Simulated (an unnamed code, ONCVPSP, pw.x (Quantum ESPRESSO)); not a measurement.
# What a changed setting does to a pw.x run (bcc Zr)

Potential: optimised norm-conserving Vanderbilt (ONCV), ONCVPSP 4.0.1.1 (patched build), PBE; core [Ar] 3d10, reference 4s2 4p6 4d2 5s2; waves: 4s+5s: rc 2.05 bohr, ncon 4, nbas 9, qcut 4.4 1/bohr, 3 projectors, debl 2 Ha; 4p: rc 1.45 bohr, ncon 3, nbas 6, qcut 6.2 1/bohr, 2 projectors, debl 4 Ha; 4d: rc 3.05 bohr, ncon 4, nbas 7, qcut 4.5 1/bohr, 2 projectors, debl 0.9 Ha; f scattering state at 0.15 Ha: rc 2.90 bohr, ncon 3, nbas 6, qcut 4.4 1/bohr, 1 projector; local part: polynomial inside 1.35 bohr (lpopt 3, dvloc0 0 Ha); core correction: Teter function, fcfact 2.75, rcfact 1.3.

The reference run (k-mesh 13³, cutoffs 120/480 Ry, Fermi–Dirac 0.01 Ry, mixing_beta 0.4, conv_thr 1e-9, no spin) gives -0.88 GPa at 23.074 Å³/atom, where all-electron LAPW gives -0.34 GPa. This run, with its own iteration cap, changes nspin = 2 with starting_magnetization to 0.5.

```
&control
  calculation='scf', prefix='x', pseudo_dir='./', outdir='./tmp', tstress=.true., disk_io='none'
/
&system
  ibrav=0, nat=1, ntyp=1, ecutwfc=120, ecutrho=480, nbnd=14,
  occupations='smearing', smearing='fd', degauss=0.01, nspin=2, starting_magnetization(1)=0.5
/
&electrons
  conv_thr=1e-09, mixing_beta=0.4, electron_maxstep=60
/
ATOMIC_SPECIES
Zr 1.0 Zr.UPF
CELL_PARAMETERS angstrom
  -1.79344322 1.79344322 1.79344322
  1.79344322 -1.79344322 1.79344322
  1.79344322 1.79344322 -1.79344322
ATOMIC_POSITIONS crystal
Zr 0.0000 0.0000 0.0000
K_POINTS automatic
13 13 13 0 0 0
```

```bash
pw.x < Zr.scf.in > Zr.scf.out
```

Task: How does the run end?

Result: It converges in 15 iterations; the free energy moves by +0.0 meV/atom and the pressure by +0.01 GPa. The result is that of the reference run.

```
Message from routine setup:
     using ibrav=0 with symmetry is DISCOURAGED, use correct ibrav instead
     lattice parameter (alat)  =       5.8701  a.u.
     unit-cell volume          =     155.7111 (a.u.)^3
     number of electrons       =        12.00
     number of Kohn-Sham states=           14
     kinetic-energy cutoff     =     120.0000  Ry
     charge density cutoff     =     480.0000  Ry
     scf convergence threshold =      1.0E-09
     Exchange-correlation= PBE
     atomic species   magnetization
     number of k points=    84  Fermi-Dirac smearing, width (Ry)=  0.0100
     iteration #  1     ecut=   120.00 Ry     beta= 0.40
     total energy              =     -97.24071535 Ry
     estimated scf accuracy    <       0.19343286 Ry
     total magnetization       =     1.92 Bohr mag/cell
     absolute magnetization    =     1.92 Bohr mag/cell
     iteration #  2     ecut=   120.00 Ry     beta= 0.40
     total energy              =     -97.35375910 Ry
     estimated scf accuracy    <       0.07495269 Ry
     total magnetization       =     1.74 Bohr mag/cell
     absolute magnetization    =     1.74 Bohr mag/cell
     iteration #  3     ecut=   120.00 Ry     beta= 0.40
     total energy              =     -97.37151999 Ry
     estimated scf accuracy    <       0.00086516 Ry
     total magnetization       =     1.11 Bohr mag/cell
     absolute magnetization    =     1.11 Bohr mag/cell
     iteration #  4     ecut=   120.00 Ry     beta= 0.40
     total energy              =     -97.37409862 Ry
     estimated scf accuracy    <       0.00034084 Ry
     total magnetization       =     0.92 Bohr mag/cell
     absolute magnetization    =     0.92 Bohr mag/cell
     iteration #  5     ecut=   120.00 Ry     beta= 0.40
     total energy              =     -97.37584039 Ry
     estimated scf accuracy    <       0.00022586 Ry
     total magnetization       =     0.74 Bohr mag/cell
     absolute magnetization    =     0.74 Bohr mag/cell
     iteration #  6     ecut=   120.00 Ry     beta= 0.40
     total energy              =     -97.37684482 Ry
     estimated scf accuracy    <       0.00010087 Ry
     total magnetization       =     0.46 Bohr mag/cell
     absolute magnetization    =     0.46 Bohr mag/cell
     [... 3 iterations left out ...]
     iteration # 10     ecut=   120.00 Ry     beta= 0.40
     total energy              =     -97.37909846 Ry
     estimated scf accuracy    <       0.00000751 Ry
     total magnetization       =     0.05 Bohr mag/cell
     absolute magnetization    =     0.05 Bohr mag/cell
     iteration # 11     ecut=   120.00 Ry     beta= 0.40
     total energy              =     -97.37913230 Ry
     estimated scf accuracy    <       0.00000069 Ry
     total magnetization       =     0.01 Bohr mag/cell
     absolute magnetization    =     0.01 Bohr mag/cell
     iteration # 12     ecut=   120.00 Ry     beta= 0.40
     total energy              =     -97.37912941 Ry
     estimated scf accuracy    <       0.00000038 Ry
     total magnetization       =     0.01 Bohr mag/cell
     absolute magnetization    =     0.01 Bohr mag/cell
     iteration # 13     ecut=   120.00 Ry     beta= 0.40
     total energy              =     -97.37913412 Ry
     estimated scf accuracy    <          7.3E-09 Ry
     total magnetization       =    -0.00 Bohr mag/cell
     absolute magnetization    =     0.00 Bohr mag/cell
     iteration # 14     ecut=   120.00 Ry     beta= 0.40
     total energy              =     -97.37913416 Ry
     estimated scf accuracy    <          6.9E-09 Ry
     total magnetization       =     0.00 Bohr mag/cell
     absolute magnetization    =     0.00 Bohr mag/cell
     iteration # 15     ecut=   120.00 Ry     beta= 0.40
     the Fermi energy is    13.9277 ev
!    total energy              =     -97.37913419 Ry
     estimated scf accuracy    <          3.7E-10 Ry
     smearing contrib. (-TS)   =      -0.00850829 Ry
     The total energy is F=E-TS. E is the sum of the following terms:
     one-electron contribution =     -18.45519497 Ry
     hartree contribution      =      13.79923311 Ry
     xc contribution           =     -15.40106095 Ry
     ewald contribution        =     -77.31360309 Ry
     total magnetization       =     0.00 Bohr mag/cell
     absolute magnetization    =     0.00 Bohr mag/cell
     convergence has been achieved in  15 iterations
          total   stress  (Ry/bohr**3)                   (kbar)     P=       -8.76
     Message from routine punch:
     Nothing written, as per user request (disk_io='none')
```

The run took about 1.9 min on one core of a shared host (Intel(R) Xeon(R) Platinum 8559C, 64 threads, 496 GiB, load 14).

Quantum ESPRESSO was version 7.5.
